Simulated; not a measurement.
Computed with an electronic-structure code, DFT PBE, scalar-relativistic, plane waves, PAW. Cutoff 420 eV, Γ-centred meshes of about 0.25 Å⁻¹ or finer for metals and 0.3 Å⁻¹ for insulators (2π included), Gaussian smearing. No spin polarisation.

Relaxed structures of Mg3Te2O, with energies over the first row. Coordination counts O or Te atoms around Mg (for each partner element, those within 1.25 times its shortest distance or 1.15 times the sum of covalent radii, where it is the nearest in units of that sum or under 1.3; a plus sign parts groups by distance over the sum of covalent radii; a slash parts the counts of unlike sites).

| # | form | sites | V (Å³/atom) | coordination | ΔE (meV/atom) |
| --- | --- | --- | --- | --- | --- |
| 1 | Cmcm | Mg 8g, 4a; Te 8g; O 4c | 22.9 | Mg 5/2+4 | 0 |
| 2 | Imm2 | Mg 4d, 2b; Te 4d; O 2a | 24.5 | Mg 4 | 136 |

A further structure, relaxed alike:

```
Mg Te O
1.0
     7.26095    0.00000    0.00000
    -3.63047    6.28817    0.00000
     0.00000    0.00000    6.38749
Mg Te O
3 2 1
Direct
  0.73678 0.00000 0.00000
  0.00000 0.73678 0.00000
  0.26322 0.26322 0.00000
  0.33333 0.66667 0.00000
  0.66667 0.33333 0.00000
  0.00000 0.00000 0.00000
```

Q: Where does it fall in the ranking, and at what energy?

A: It is the highest, 301 meV/atom above row 1, with space group P-62m (No. 189) and 48.6 Å³/atom. Counting O or Te atoms around Mg, this cell has Mg 3 and row 1 has Mg 5/2+4. Mg has 1 O at 1.91 Å and 2 Te at 2.71 Å; around Te lie 3 Mg at 2.71 Å; around O lie 3 Mg at 1.91 Å.

Weakly bound directions are ill-defined at this level, which has no dispersion term (P-62m), and this can change margins and order among such cells. These runs have no spin–orbit coupling, which can matter for Te. With atoms moved at random, row 1 came back. Row 2 and the further cell had no clear such test and can be saddle points.

Run times: 3 of the runs behind this (PBE cell relaxation; inputs of 6 to 12 atoms) took 56 s to 15 min of wall time each, on one thread of Arm Neoverse V1. Launch command: `dft run input.yaml --threads 1 --pin off --max-ram 2560MiB --backend cpu --events-out ev --progress --plain --runs-dir out`. The hosts were shared, and the program was a development build.
